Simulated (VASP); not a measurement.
# CrO₂: DFT+U with U raised in steps, by symmetry

CrO₂, P4_2/mnm (no. 136), 6 atoms in the cell. PBE, DFT+U, U raised in steps; PAW potentials Cr_pv, O (PBE set).

| Symmetry (ISYM) | U at once less U in steps (meV/atom) | Gap with U at once (eV) | Time (s) |
|---|---|---|---|
| 0 | 0.0 | 0.76 | 291 |
| 2 | 0.0 | 0.76 | 108 |

Limits: One magnetic order was run, so the gaps needn't be those of the ground state; other fillings of the same shell may lie lower.

## Input of the first row

INCAR.step1:
```
SYSTEM = CrO2
PREC = Accurate ; ENCUT = 520
EDIFF = 1E-6 ; NELM = 200
ALGO = Normal ; ISMEAR = 0
SIGMA = 0.05 ; LREAL = .False.
LASPH = .True. ; LMAXMIX = 4
LORBIT = 11 ; LWAVE = .True.
LCHARG = .True. ; GGA = PE
ISPIN = 2 ; MAGMOM = 4 -4 0 0 0 0
ISYM = 0 ; AMIX = 0.2
BMIX = 1E-4 ; AMIX_MAG = 0.8
BMIX_MAG = 1E-4 ; LDAU = .True.
LDAUTYPE = 2 ; LDAUL = 2 -1
LDAUU = 0 0 ; LDAUJ = 0 0
LDAUPRINT = 1
```

INCAR.step2, as INCAR.step1 but for:
```
- LDAUU = 0 0
+ LDAUU = 1 0
+ ISTART = 1
+ ICHARG = 1
```

INCAR.step3, as INCAR.step2 but for:
```
- LDAUU = 1 0
+ LDAUU = 2 0
```

INCAR.step4 to INCAR.step7 change the same tag again: LDAUU = 3 0, 4 0, 5 0, 6 0.

INCAR.step8, as INCAR.step7 but for:
```
- LWAVE = .True.
- LCHARG = .True.
- ISTART = 1
- ICHARG = 1
+ LWAVE = .False.
+ LCHARG = .False.
```

KPOINTS:
```
k-points
0
Gamma
  5 5 7
```

POSCAR:
```
CrO2
1.0
    4.4210000000      0.0000000000      0.0000000000
    0.0000000000      4.4210000000      0.0000000000
    0.0000000000      0.0000000000      2.9170000000
Cr O
2 4
Direct
    0.5000000000      0.5000000000      0.5000000000
    0.0000000000      0.0000000000      0.0000000000
    0.8010000000      0.1990000000      0.5000000000
    0.6990000000      0.6990000000      0.0000000000
    0.1990000000      0.8010000000      0.5000000000
    0.3010000000      0.3010000000      0.0000000000
```

Commands (each step's output is kept before the next begins):
```
cat potpaw_PBE.64/Cr_pv/POTCAR potpaw_PBE.64/O/POTCAR > POTCAR
cp INCAR.step1 INCAR
mpirun -np 4 vasp_std > vasp.out
cp INCAR.step2 INCAR
mpirun -np 4 vasp_std > vasp.out
cp INCAR.step3 INCAR
mpirun -np 4 vasp_std > vasp.out
cp INCAR.step4 INCAR
mpirun -np 4 vasp_std > vasp.out
cp INCAR.step5 INCAR
mpirun -np 4 vasp_std > vasp.out
cp INCAR.step6 INCAR
mpirun -np 4 vasp_std > vasp.out
cp INCAR.step7 INCAR
mpirun -np 4 vasp_std > vasp.out
rm WAVECAR CHGCAR CHG
cp INCAR.step8 INCAR
mpirun -np 4 vasp_std > vasp.out
```

Changes of the last row against the first:
```
(all steps)
- ISYM = 0
+ ISYM = 2
```

VASP 6.6.1 took 291 s on 4 cores (Intel Xeon 6975P-C (Granite Rapids)), a shared host.
